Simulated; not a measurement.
Charge transition levels of Pb started in the widest void in rocksalt PbSe

Supercell of 65 atoms (a = 12.200 Å, b = 12.200 Å, c = 12.200 Å, α = 90.00°, β = 90.00°, γ = 90.00°), the single k point (¼, ¼, ¼) without its symmetry partners, the program with PAW and plane waves, without spin–orbit coupling. Each charge state was relaxed with PBEsol; other functionals are single points on PBEsol atoms; where several starts ran, each row takes the lowest. The valence top and gap of the host come from the perfect supercell at Γ, which can miss a band edge that doesn't fold there. Energies hold the monopole and alignment terms (assumed dielectric constant 210) and put the Fermi level at the host's valence top.

PBEsol (host gap 0.11 eV):

```tsv
charge	energy less that of q = +2 (eV)	moment (μB)	nearest atoms to the placed atom or the middle of the vacant sites (Å)
+2	0.000	0 (no spin)	Se 2.85, Se 2.86, Se 2.86, Se 2.88, Pb 3.12, Pb 3.12
+1*	0.734	0.9	Se 2.84, Se 2.84, Se 2.84, Pb 3.04, Se 3.07, Pb 3.13
0*	1.205	0 (no spin)	Se 2.83, Se 2.83, Se 2.83, Pb 2.94, Pb 3.28, Pb 3.28
```

Task: Where do the PBEsol transition levels lie? A level (q/q′) is [E(q′) − E(q)]/(q − q′).

Result: Among the charges computed, from the valence top: (+2/0) at 0.60 eV (with a starred state), above the gap.

Task: With a host gap of 0.71 eV, estimate where HSE06 puts the levels of the charges +2, 0.

Result: Among the charges computed, from the valence top: (+2/0) at 0.90 eV, above the gap, across charges that are missing here (it is a level only if those are never the lowest).

HSE06 (host gap 0.71 eV):

```
charge  energy less that of q = +2 (eV)  moment (μB)  nearest atoms to the placed atom or the middle of the vacant sites (Å)
    +2                            0.000  0 (no spin)                    Se 2.85, Se 2.86, Se 2.86, Se 2.88, Pb 3.12, Pb 3.12
     0                            1.794  0 (no spin)                    Se 2.83, Se 2.83, Se 2.83, Pb 2.94, Pb 3.28, Pb 3.28
```

* the charge sits partly or wholly in a band of the host, so this cell can't place a level with this state, and a match or miss with it says little.

A level within a few tenths of an eV of an edge may be shallow, or near the edge only because that functional's gap is too small. A cell of this size at one k point can't place a shallow carrier.

Each state relaxed from few starts and may have missed a lower structure; the nearest atoms show where the structure changes with the charge.

PBEsol closes or nearly closes the host's gap, so its charge states and levels have no sound basis.

The alignment term reaches 0.46 eV here, and the levels are uncertain by a good part of that.

Spin–orbit coupling would shift the host's band edges by tenths of an eV or more.

A level outside the gap means that one of its two charge states isn't stable for a Fermi level in the gap, in this cell.

With both functionals the +2 state lies below the neutral one for any Fermi level in the gap, which suggests that interstitial Pb acts as a double donor. This fits its chemistry: Pb(II) keeps its 6s pair and gives up its two 6p electrons. The host's conduction band is itself mainly Pb 6p, and strong dielectric screening leaves little attraction to hold those electrons at the defect. The HSE06 level at 0.90 eV is still too close to the conduction edge to rule out a state in the gap.

In the +2 state the nearest Se atoms, at 2.85 to 2.88 Å, are closer than in the host's own Pb–Se bonds, as expected for a cation squeezed into a small void and attracted to the surrounding anions.

The HSE06 gap of 0.71 eV is well above the known narrow gap of PbSe, probably because the spin–orbit splitting that lowers the Pb 6p conduction edge is missing. Without formation energies, it remains open whether these interstitials are abundant enough to account for n-type conduction in Pb-rich material.

Wall time of the runs: PBEsol relaxation (3 runs, 65 atoms), 5.5 to 14 s each on one NVIDIA GB200 GPU, with 8 threads; PBEsol single point (4 runs), 1.6 to 36 s each on 2 to 8 threads, plus one NVIDIA GB300 or H100 GPU for 3 of the runs; HSE06 single point (6 runs), 6 s to 2.6 min each on 2 to 8 threads, plus one NVIDIA GB200 or GB300 or H100 GPU for 5 of the runs. They ran on 2 to 8 threads of various AMD EPYC, Arm Neoverse and Intel Xeon processors (where recorded), plus one NVIDIA GB200 or GB300 or H100 GPU for 11 of the runs. Launch command of the longest: `dft run in.yaml --threads 4 --pin off --max-ram 61750MiB --runs-dir r --events-out ev --progress --plain --backend cuda --devices 0, --max-vram 37GiB`. This isn't a like-for-like benchmark. Some machines were shared, and the program was a development build.
